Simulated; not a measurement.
**MnCl3 (ReO3 type): equation of state**

The task here is to estimate one member of a computed series from the others.

Computed with an electronic-structure code (DFT PBE+U (U_eff = 3.9 eV on Mn 3d), scalar-relativistic, plane waves, PAW, unless a step's input says otherwise).

1 further run of the same task is left out (it didn't finish). Runs told in other sessions of the task aren't counted.

**The system as given**

Symmetry: Pm-3m, No. 221, cubic system. Conventional cell: a = 4.903 Å, b = 4.903 Å, c = 4.903 Å, α = 90.00°, β = 90.00°, γ = 90.00°. Around Mn (site symmetry m-3m) lie 6 Cl at 2.45 Å. Around Cl (site symmetry 4/mmm) lie 2 Mn at 2.45 Å.

Structure file:

```cif
data_structure
_symmetry_space_group_name_H-M 'P 1'
_symmetry_Int_Tables_number 1
_cell_length_a 4.9034
_cell_length_b 4.9034
_cell_length_c 4.9034
_cell_angle_alpha 90.000
_cell_angle_beta 90.000
_cell_angle_gamma 90.000
_cell_volume 117.90
loop_
_atom_site_label
_atom_site_type_symbol
_atom_site_fract_x
_atom_site_fract_y
_atom_site_fract_z
_atom_site_occupancy
Mn1 Mn 0.00000 0.00000 0.00000 1
Cl1 Cl 0.50000 0.00000 0.00000 1
Cl2 Cl 0.00000 0.00000 0.50000 1
Cl3 Cl 0.00000 0.50000 0.00000 1
```

This cell comes from an earlier session at PBE+U (U_eff = 3.9 eV on Mn 3d): 29.474 Å³/atom at 0.01 GPa, on a 6×6×6 mesh.

Volume factors to run: 0.980, 1.020, 0.960, 1.040, 1.070, 1.100, 0.945.

Set-up of the first run:

Contents of input.yaml:

```yaml
crystal:
  lattice:
    - [4.8705345693, 0.0, 0.0]
    - [0.0, 4.8705345693, 0.0]
    - [0.0, 0.0, 4.8705345693]
  atoms:
    - { symbol: Mn, position: [0.0, 0.0, 0.0], spin: 4.64 }
    - { symbol: Cl, position: [0.5, 0.0, 0.0] }
    - { symbol: Cl, position: [0.0, 0.0, 0.5] }
    - { symbol: Cl, position: [0.0, 0.5, 0.0] }
basis:
  ecutwfc: 420
  ecutrho_ratio: 4
kpoints:
  mp_grid: { grid: [6, 6, 6] }
hamiltonian:
  xc: pbe
  hubbard:
    sites:
      - { species: Mn, l: d, u_eff: 3.9, starting_ns: start.occupation_matrices }
    ns_hold: { iters: 6 }
scf:
  occupations: { method: gaussian, width: 0.05 }
  lower_state_search: "off"
output:
  forces: true
  stress: true
  eigenvalues: true
  populations: true
  hubbard: { sites: [{ species: Mn, l: d }] }
magnetization:
  spin_polarized: true
```

The open shells start from the occupation matrices of the run at the neighbouring geometry (file start.occupation_matrices).

Command:

```
dft run input.yaml --threads 2 --pin off --max-ram 2662MiB --backend cpu --events-out ev --progress --plain --runs-dir out
```

Among the steps run: Scaling the volume by 0.980; At 1.020 of the relaxed volume; Volume × 0.960; Volume × 1.040; At 1.070 of the relaxed volume; Scaling the volume by 1.100; Volume × 0.945.

One of the session's tables, all rows but one given; the rest of the session is left out.

It belongs to the step «Energy and pressure against volume». 

| volume (Å³/atom) | energy (meV/atom) | pressure (GPa) | moment of atom 1 (μB) |
| --- | --- | --- | --- |
| 27.853 | 7.92 | 1.71 | 4.11 |
| 28.295 | 4.08 | 1.18 | 4.14 |
| 28.885 | 1.03 | 0.56 | 4.18 |
| 29.474 | 0.00 | 0.01 | 4.21 |
| 30.064 | ? | ? | ? |
| 30.653 | 3.55 | -1.00 | 4.28 |
| 31.538 | 10.89 | -1.65 | 4.32 |
| 32.422 | 21.51 | -2.19 | 4.35 |

**Question.** Estimate the row for volume (Å³/atom) = 30.064.

Worked estimate for «energy (meV/atom)». A straight line through the neighbours (29.474, 0.00) and (30.653, 3.55) gives 0.00 + (3.55 − 0.00) × (30.064 − 29.474) / (30.653 − 29.474) = 1.78; a parabola fitted to 4 rows on both sides gives 0.87.

As computed: energy (meV/atom): 0.84; pressure (GPa): -0.51; moment of atom 1 (μB): 4.25. In «energy (meV/atom)» the line misses by +0.94 and the parabola by +0.03.

To keep in mind: Warnings in the runs' records: filled band counts differ across k points, xc potential rough in thin density, stability check not made.

Time and hardware: 8 of the runs behind this (inputs of 4 atoms) needed 6.9 to 24 s of wall time each (median 7.1 s), on 2 threads of Arm Neoverse V2. The hosts were shared, and the program was a development build.
